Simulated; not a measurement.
LaY3O6: stable or not

It was reached by relaxing an invented guess, and it needn't be the stable form of this composition.

Computed with DFT PBE, scalar-relativistic, plane waves, PAW. Settings of the last relaxation (10-atom cell): 420 eV, 6×6×4 k points, Gaussian smearing of 0.02 eV, no spin polarisation.

```cif
data_structure
_symmetry_space_group_name_H-M 'P 1'
_symmetry_Int_Tables_number 1
_cell_length_a 4.2271
_cell_length_b 4.3874
_cell_length_c 9.1321
_cell_angle_alpha 82.294
_cell_angle_beta 79.990
_cell_angle_gamma 88.111
_cell_volume 165.27
loop_
_atom_site_label
_atom_site_type_symbol
_atom_site_fract_x
_atom_site_fract_y
_atom_site_fract_z
_atom_site_occupancy
La1 La 0.86199 0.12095 0.29809 1
Y1 Y 0.64330 0.29290 0.79880 1
Y2 Y 0.45789 0.71365 0.08852 1
Y3 Y 0.25066 0.88415 0.61081 1
O1 O 0.93255 0.65721 0.17656 1
O2 O 0.17721 0.36754 0.70591 1
O3 O 0.53953 0.22102 0.05281 1
O4 O 0.76316 0.05608 0.56192 1
O5 O 0.34584 0.90223 0.36445 1
O6 O 0.52787 0.78428 0.84213 1
```

Energies over the elements count from the elements' standard structures at the same level (O₂ as a molecule), with no fitted energy shifts.

Problem. These tests were run: energy against the elements; random kick, then relaxation without symmetry; phonons on a 2×2×1 q mesh. What do they show?

Solution.

| test | result |
| --- | --- |
| energy against the elements | −3.409 eV/atom |
| random kick, then relaxation without symmetry | returns |
| phonons on a 2×2×1 q mesh | no imaginary mode on the mesh, but the interpolation dips to 8i cm⁻¹ between its points |

It fails none of these tests. Other phases of the system weren't compared here, so this isn't yet thermodynamic stability.

The kick test ran on a coarse mesh. The run for the phonons used a 6×6×4 k mesh.

Wall times, where recorded: PBE single point (10 atoms), 11 s; PBE cell relaxation (2 runs, 10 atoms), 4.2 to 7.5 min each; PBE phonon run, 57 min. They ran on 4 threads of Intel Xeon at 2.7 GHz. Launch command: `dft run input.yaml --threads 4 --pin off --max-ram 8192MiB --backend cpu --events-out ev --progress --plain --runs-dir out`. This isn't a like-for-like benchmark. The hosts were shared with other jobs. The program was a development build.
